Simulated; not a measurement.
**73Ge nuclear quadrupole resonance in GePd at a changed volume**

Cell: an entry of the Crystallography Open Database (COD), relaxed with PBE at fixed cell and then changed (volume scaled by 1.04, ions relaxed).

Space group Pnma (No. 62); a = 5.8581, b = 3.5268, c = 6.3414 Å.

```csv
site,Wyckoff,site symmetry,x,y,z
Ge,4c,.m.,0.8144,0.7500,0.5760
Pd,4c,.m.,0.9954,0.7500,0.1901
```

One atom of each set is listed.

Level of theory: DFT, PBE, plane waves and PAW, scalar-relativistic, 420 eV cutoff, Γ-centred 8×13×8 k-points, Fermi–Dirac smearing 0.05 eV.

73Ge: I = 9/2, Q = -196.0 mb (year-2017 value). Static lattice, zero field.

**Question.** The simulated lines lie at 1.60, 2.38, 3.68, 4.92 MHz. What are |C_Q|, η and |V_zz| at Ge?

**Answer.** For I = 9/2 and η = 0 the lines are |C_Q|/24 times 1, 2, 3 and 4; η shifts the lowest up most. Here |C_Q| = 29.6 MHz, η = 0.20 and |V_zz| = 6.25 × 10²¹ V/m². The calculation gives V_zz negative; the lines don't show the sign. The site has 6 Pd at 2.52–2.67 Å, 2 Ge at 2.96 Å.

The run finds no gap above 0.1 eV (a metal, or nearly one), so the gradients can move by 10 % or more with the k-mesh. Without spin–orbit coupling (the program notes it for Pd) the gradients can shift by some per cent, and by up to a factor of two, as the program warns.

The relaxation (3 steps) took 4.2 min of wall time (4.2 min of CPU time) and 1.6 GiB at its peak, on 1 thread of Intel Xeon Platinum 8488C (Sapphire Rapids) (x86_64; 16 cores open to the job, memory cap 3.0 GiB, no GPU), a shared host with a load of 0.7 a core.
